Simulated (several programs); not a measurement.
Cd2TeSe (ordering on zincblende) from semi-empirical methods to plane-wave DFT

An ordered 4-atom cell of Cd2TeSe on the zincblende lattice (R3m), relaxed with r2SCAN in the unnamed code, was computed with several methods. The symmetry is R3m (No. 160, trigonal); conventional cell a = 4.491 Å, c = 21.990 Å, 32.00 Å³ an atom. Se has 4 Cd at 2.65–2.71 Å; Te has 4 Cd at 2.80–2.84 Å; Cd has 3 Se at 2.71 Å and 1 Te at 2.84 Å; Cd has 1 Se at 2.65 Å and 3 Te at 2.80 Å. (Calculated; spin-unpolarised; the phase may be known or hypothetical.)

```yaml
crystal:
  lattice:
    - [2.24532, 1.29633, 7.33005]
    - [-2.24532, 1.29633, 7.33005]
    - [0.00000, -2.59267, 7.33005]
  atoms:
    - { symbol: Se, position: [0.99907, 0.99907, 0.99907] }
    - { symbol: Te, position: [0.50106, 0.50106, 0.50106] }
    - { symbol: Cd, position: [0.63013, 0.63013, 0.63013] }
    - { symbol: Cd, position: [0.11974, 0.11974, 0.11974] }
```

Gaps and times are for a single point on this cell; volume and bulk modulus come from each method's own relaxation or energy curve at fixed shape, which is too stiff where a cell has free coordinates or axes. Times are rough, from shared hosts (Arm Neoverse V1), and each method has its own mesh and cell size. A dagger marks a closed or tiny gap in a crystal that DFT finds insulating: a failure of the method or a wrong SCF state. A double dagger marks a value from a curve with shape and coordinates held. A star marks a curve whose lowest point is an end point. PM6 (MOPAC), PM7 (MOPAC), GFN1-xTB (tblite), GFN2-xTB (tblite) treat a cluster of cells at its zone centre, which samples few k points: where these miss a band edge, the gap comes out too large for that reason alone. Gaps from k meshes are read at a limited set of points (mesh, symmetry points, PBE's band edges), so each method's own least gap may be somewhat smaller. Force fields have no electrons; where one was fitted to this phase, its volume and modulus reflect the fit. xTB and the PM methods were fitted mostly to molecules, and can miss a solid's gap by electronvolts. Minimal bases can be far off for gaps. Times of the plane-wave rungs are withheld (a dash), since they come from other jobs, hosts and meshes; the meshes of hybrids and Hartree-Fock don't converge their gaps to the digits shown. GLLB-SC's gap includes the derivative discontinuity. d marks a direct gap, i an indirect one (no mark: not told apart), a dash a value that wasn't computed or didn't pass its checks.

```json
{"method": "CdTeZnSeHgS0.sw (LAMMPS)", "kind": "force field", "gap (eV)": "–", "own volume (Å³/atom)": "30.73", "bulk modulus (GPa)": "47‡", "atoms computed": "4", "processor time": "–"}
{"method": "CdTeSe.bop.table (LAMMPS)", "kind": "force field", "gap (eV)": "–", "own volume (Å³/atom)": "–", "bulk modulus (GPa)": "–", "atoms computed": "4", "processor time": "–"}
{"method": "PM6 (MOPAC)", "kind": "semi-empirical", "gap (eV)": "2.21", "own volume (Å³/atom)": "–", "bulk modulus (GPa)": "–", "atoms computed": "cluster", "processor time": "–"}
{"method": "PM7 (MOPAC)", "kind": "semi-empirical", "gap (eV)": "4.47", "own volume (Å³/atom)": "31.46‡", "bulk modulus (GPa)": "126‡", "atoms computed": "cluster", "processor time": "–"}
{"method": "light PBE (260 eV, its own mesh)", "kind": "light plane-wave", "gap (eV)": "0.19 d", "own volume (Å³/atom)": "–", "bulk modulus (GPa)": "–", "atoms computed": "4", "processor time": "6 s"}
{"method": "GFN1-xTB (tblite)", "kind": "tight binding", "gap (eV)": "0.00†", "own volume (Å³/atom)": "33.33‡", "bulk modulus (GPa)": "40‡", "atoms computed": "cluster", "processor time": "–"}
{"method": "GFN2-xTB (tblite)", "kind": "tight binding", "gap (eV)": "1.94", "own volume (Å³/atom)": "34.91*‡", "bulk modulus (GPa)": "–", "atoms computed": "cluster", "processor time": "–"}
{"method": "PBE/single zeta (GPAW)", "kind": "small basis", "gap (eV)": "0.30 d", "own volume (Å³/atom)": "–", "bulk modulus (GPa)": "–", "atoms computed": "4", "processor time": "–"}
{"method": "PBE", "kind": "semilocal", "gap (eV)": "0.20 d", "own volume (Å³/atom)": "32.94", "bulk modulus (GPa)": "39‡", "atoms computed": "4", "processor time": "–"}
{"method": "PBE/SZV (CP2K)", "kind": "small basis", "gap (eV)": "0.44 d", "own volume (Å³/atom)": "34.62‡", "bulk modulus (GPa)": "40‡", "atoms computed": "4", "processor time": "–"}
{"method": "r2SCAN", "kind": "semilocal", "gap (eV)": "0.64 d", "own volume (Å³/atom)": "32.00", "bulk modulus (GPa)": "45‡", "atoms computed": "4", "processor time": "–"}
{"method": "PBE/DZVP (CP2K)", "kind": "small basis", "gap (eV)": "0.21 d", "own volume (Å³/atom)": "33.43‡", "bulk modulus (GPa)": "39‡", "atoms computed": "4", "processor time": "–"}
{"method": "GLLB-SC (GPAW)", "kind": "model potential", "gap (eV)": "0.76", "own volume (Å³/atom)": "–", "bulk modulus (GPa)": "–", "atoms computed": "4", "processor time": "–"}
{"method": "PBE+SOC", "kind": "semilocal", "gap (eV)": "0.03 d", "own volume (Å³/atom)": "–", "bulk modulus (GPa)": "–", "atoms computed": "4", "processor time": "–"}
{"method": "HSE06", "kind": "hybrid", "gap (eV)": "1.04 d", "own volume (Å³/atom)": "–", "bulk modulus (GPa)": "–", "atoms computed": "4", "processor time": "–"}
{"method": "PBE0", "kind": "hybrid", "gap (eV)": "1.65 d", "own volume (Å³/atom)": "–", "bulk modulus (GPa)": "–", "atoms computed": "4", "processor time": "–"}
```

Against HSE06 (1.04 eV) and with closed or daggered gaps left aside, the nearest gap at the points sampled is that of GLLB-SC (GPAW) (-0.27 eV) and the farthest that of PM7 (MOPAC) (+3.44 eV). HSE06 is only a yardstick of convenience, and nearness to it can be luck.

Volumes against r2SCAN's: CdTeZnSeHgS0.sw (LAMMPS) -4.0 %, PBE +2.9 %.

Runs without a result: CdTeSe.bop.table (LAMMPS) (relaxation).

Only the rows marked +SOC include spin-orbit coupling.
